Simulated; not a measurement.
**AgF: a single-point run**

Aim: a sound single-point run of AgF. The structure is shown as the input types it.

Method: density functional or hybrid calculation with the settings of its input, plane waves (as first typed).

1 further run of the same task is left out (it didn't finish).

## 1. The system as given

The structure is cubic, space group Fm-3m (No. 225). Conventional cell: a = 4.920 Å, b = 4.920 Å, c = 4.920 Å, α = 90.00°, β = 90.00°, γ = 90.00°. Ag (site symmetry m-3m) is surrounded by 6 F at 2.46 Å. F (site symmetry m-3m) is surrounded by 6 Ag at 2.46 Å.

As a file:

```cif
data_structure
_symmetry_space_group_name_H-M 'Fm-3m'
_symmetry_Int_Tables_number 225
_cell_length_a 4.9198
_cell_length_b 4.9198
_cell_length_c 4.9198
_cell_angle_alpha 90.000
_cell_angle_beta 90.000
_cell_angle_gamma 90.000
_cell_volume 119.08
loop_
_atom_site_label
_atom_site_type_symbol
_atom_site_symmetry_multiplicity
_atom_site_Wyckoff_symbol
_atom_site_fract_x
_atom_site_fract_y
_atom_site_fract_z
_atom_site_occupancy
Ag1 Ag 4 a 0.00000 0.00000 0.00000 1
F1 F 4 b 0.50000 0.00000 0.00000 1
```

## 2. Running it

input.yaml

```yaml
crystal:
  lattice:
    - [0.0, 2.4598884627, 2.4598884627]
    - [2.4598884627, 0.0, 2.4598884627]
    - [2.4598884627, 2.4598884627, 0.0]
  atoms:
    - { symbol: Ag, position: [0.0, 0.0, 0.0] }
    - { symbol: F, position: [0.5, 0.5, 0.5] }
kpoints:
  mp_grid: { grid: [6, 6, 6] }
hamiltonian:
  xc: r2scan
scf:
  occupations: { method: fermi_dirac, width: 1.5 }
  n_extra_bands: 4
output:
  forces: true
  stress: true
  eigenvalues: true
```

Launch:

```bash
$ dft run input.yaml --threads 4 --pin off --max-ram 3686MiB --backend cpu --events-out ev --progress --plain --runs-dir out
```

What happens when this is run?

This run ends as converged. That alone doesn't make the input a sound one.

Look at the input: scf.occupations.width is 1.5. Occupations are smeared over electronvolts, wider than many features of the bands. A Fermi-Dirac width of 1.5 eV is an electron temperature of 17400 K.

The test: set scf.occupations.width to 0.02.

Time and hardware: of two timed runs behind this (inputs of 2 atoms), the shorter took 1.7 s of wall time and the longer 2 s, on 4 threads (processor not recorded). Among them: r2SCAN single point, 1.7 s. The program was a development build.
